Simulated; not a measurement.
## A plane-wave run on Na₇Cl₈

input.yaml

```yaml
crystal:
  lattice:
    - [0.0, 5.64282091, 5.64282091]
    - [5.64282091, 0.0, 5.64282091]
    - [5.64282091, 5.64282091, 0.0]
  atoms:
    - { symbol: Na, position: [0.0, 0.0, 0.5] }
    - { symbol: Na, position: [0.0, 0.5, 0.0] }
    - { symbol: Na, position: [0.0, 0.5, 0.5] }
    - { symbol: Na, position: [0.5, 0.0, 0.0] }
    - { symbol: Na, position: [0.5, 0.0, 0.5] }
    - { symbol: Na, position: [0.5, 0.5, 0.0] }
    - { symbol: Na, position: [0.5, 0.5, 0.5] }
    - { symbol: Cl, position: [0.25, 0.25, 0.25] }
    - { symbol: Cl, position: [0.25, 0.25, 0.75], spin: 0.1667 }
    - { symbol: Cl, position: [0.25, 0.75, 0.25], spin: 0.1667 }
    - { symbol: Cl, position: [0.25, 0.75, 0.75], spin: 0.1667 }
    - { symbol: Cl, position: [0.75, 0.25, 0.25], spin: 0.1667 }
    - { symbol: Cl, position: [0.75, 0.25, 0.75], spin: 0.1667 }
    - { symbol: Cl, position: [0.75, 0.75, 0.25], spin: 0.1667 }
    - { symbol: Cl, position: [0.75, 0.75, 0.75] }
kpoints:
  mp_grid: { grid: [4, 4, 4], shift: [0, 0, 0] }
magnetization:
  spin_polarized: true
scf:
  occupations: { method: fermi_dirac }
  lower_state_search: "off"
  max_iter: 200
hamiltonian:
  pseudopotentials: { kind: paw }
  xc: pbe
basis:
  ecutwfc: 420
  fft_grid_basis: typed
output:
  forces: true
  stress: true
  eigenvalues: true
  bader: true
  populations: true
  elf: true
  write_potential: true
  volumetric_format: npy
  dos:
    e_range: [-12, 8]
    de: 0.05
    projected: { site_lists: { Cl: [Cl], Na: [Na] } }
checkpoint:
  read: saved_state
```

The saved state is an earlier solution for the same cell, perhaps on another mesh. The state carries no moments; the state need not be the lowest.

Output (shortened):

```
SCF iter   1: F=—  Δρ=1.72e-3  dr2=2.97e-3  dr2_m=1.12e-5  M=-0.001 μB ∫|m|=0.004 μB
SCF iter   2: F=—  Δρ=1.22e-3  dr2=1.43e-3  dr2_m=5.73e-6  M=-0.000 μB ∫|m|=0.003 μB  defer=4
SCF iter   3: F=—  Δρ=2.43e-4  dr2=1.90e-4  dr2_m=2.99e-6  M=-0.000 μB ∫|m|=0.002 μB  defer=4
SCF iter   4: F=—  Δρ=4.39e-5  dr2=2.24e-5  dr2_m=1.58e-6  M=-0.000 μB ∫|m|=0.002 μB  defer=4
SCF iter   5: F=—  Δρ=3.18e-5  dr2=6.74e-6  dr2_m=8.37e-7  M=-0.000 μB ∫|m|=0.001 μB  defer=4
SCF iter   6: F=—  Δρ=1.91e-5  dr2=1.30e-6  dr2_m=4.45e-7  M=-0.000 μB ∫|m|=0.001 μB  defer=4
SCF iter   7: F=—  Δρ=9.63e-6  dr2=5.02e-8  dr2_m=2.38e-7  M=-0.000 μB ∫|m|=0.001 μB
SCF iter   8: F=—  Δρ=6.87e-6  dr2=2.32e-8  dr2_m=1.28e-7  M=-0.000 μB ∫|m|=0.001 μB
SCF iter   9: F=-19065.2847 eV  Δρ=8.15e-7  dr2=2.54e-9  dr2_m=1.21e-9  M=0.000 μB ∫|m|=0.000 μB
SCF iter  10: F=-19065.2847 eV  Δρ=2.80e-7  dr2=5.34e-10  dr2_m=1.16e-10  M=0.000 μB ∫|m|=0.000 μB
Magnetization: 0.0001 μB (59.5000 up, 59.5000 down)
Absolute magnetization: 0.0001 μB (∫|ρ↑−ρ↓|, with the PAW one-centre terms)
Spin contamination: 0.0000 ħ² per cell (⟨S²⟩ above its minimum at these occupations)
Per-site moments (μB) at R_I (Å): [(-4.634e-8, 1.1638), (-4.634e-8, 1.1638), (-4.634e-8, 1.1638), (-4.634e-8, 1.1638), (-4.634e-8, 1.1638), (-4.634e-8, 1.1638), (1.906e-7, 1.1638), (3.110e-7, 1.1638), (1.139e-5, 1.1638), (1.139e-5, 1.1638), (1.139e-5, 1.1638), (1.139e-5, 1.1638), (1.139e-5, 1.1638), (1.139e-5, 1.1638), (3.110e-7, 1.1638)]
Free energy (F): -19065.2847 eV
Harris-Foulkes:  -19065.2847 eV  (|F-HF|=1.70e-9)
Internal energy: -19064.9634 eV  (E = F + TS)
E sigma→0 (E₀):  -19065.1241 eV
Entropy (-TS):   -0.3212 eV (-21.417 meV/atom)
Fermi energy:    0.6529 eV
--- Per-component energies (eV) ---
  E_band       = -1729.1144
  E_kinetic    = 2138.7046
  E_local      = -11458.8674  (includes V_loc(G=0)·N_el)
  E_nonlocal   = 1033.6749
  E_hartree    = 4071.3024
  E_xc         = -1133.6188
  E_vxc        = -1331.3703  (∫ρ·V_xc dr)
  E_paw        = -7116.6356  (= ΣΔE_a)
  E_vpaw       = -253.8616  (= ΣTr[D̂ρ^β])
  E_aug_tail   = 0.0006  (compensation charges beyond the density's cutoff)
  E_ewald      = -6599.5241
  E_smearing   = -0.3212  (= −TS)
--- Forces (eV/Å), atoms counted from 1 ---
  atom   1  Na     0.0000     0.0000     0.0000
  atom   2  Na     0.0000     0.0000     0.0000
  atom   3  Na     0.0000     0.0000     0.0000
  atom   4  Na     0.0000     0.0000     0.0000
  atom   5  Na     0.0000     0.0000     0.0000
  atom   6  Na     0.0000     0.0000     0.0000
  atom   7  Na     0.0000     0.0000     0.0000
  atom   8  Cl     0.0000     0.0000     0.0000
  atom   9  Cl     0.0000     0.0000     0.1341
  atom  10  Cl     0.0000     0.1341     0.0000
  atom  11  Cl    -0.1341     0.0000     0.0000
  atom  12  Cl     0.1341     0.0000     0.0000
  atom  13  Cl     0.0000    -0.1341     0.0000
  atom  14  Cl     0.0000     0.0000    -0.1341
  atom  15  Cl     0.0000     0.0000     0.0000
--- Stress (GPa, compression-positive) ---
        0.4480       0.0000       0.0000
        0.0000       0.4480       0.0000
        0.0000       0.0000       0.4480
  P = ⅓ Tr σ = 0.4480 GPa (4.480 kbar)
--- Löwdin populations: 15 sites ---
  site symbol       q [e]    m [muB]
     0     Na      8.2962     0.0000
     1     Na      8.2962     0.0000
     2     Na      8.2962     0.0000
     3     Na      8.2962     0.0000
     4     Na      8.2962     0.0000
     5     Na      8.2962     0.0000
     6     Na      8.3150     0.0000
     7     Cl      7.6355     0.0000
     8     Cl      7.5636     0.0000
     9     Cl      7.5636     0.0000
    10     Cl      7.5636     0.0000
    11     Cl      7.5636     0.0000
    12     Cl      7.5636     0.0000
    13     Cl      7.5636     0.0000
    14     Cl      7.6355     0.0000
  spilling = 0.0021 (of n_electrons = 119.0000)
--- Bader charges: 15 sites ---
  site symbol  charge [e]  shift [e]    m [muB]
     0     Na      0.8702     0.0002     0.0000
     1     Na      0.8702     0.0002     0.0000
     2     Na      0.8703     0.0002     0.0000
     3     Na      0.8702     0.0002     0.0000
     4     Na      0.8703     0.0002     0.0000
     5     Na      0.8703     0.0002     0.0000
     6     Na      0.8622     0.0002     0.0000
     7     Cl     -0.8321     0.0002     0.0000
     8     Cl     -0.7366     0.0002     0.0000
     9     Cl     -0.7366     0.0002     0.0000
    10     Cl     -0.7366     0.0002     0.0000
    11     Cl     -0.7366     0.0002     0.0000
    12     Cl     -0.7366     0.0002     0.0000
    13     Cl     -0.7366     0.0002     0.0000
    14     Cl     -0.8321     0.0002     0.0000
```

Origin: a cell with a point defect, so it need not be a known compound. Caveats: an odd electron count with no moments left, so an order that this cell can't hold may lie lower.

Time and hardware: the run behind this (15 atoms in its input) took 65 s of wall time on 2 threads (processor not recorded). The program was a development build.
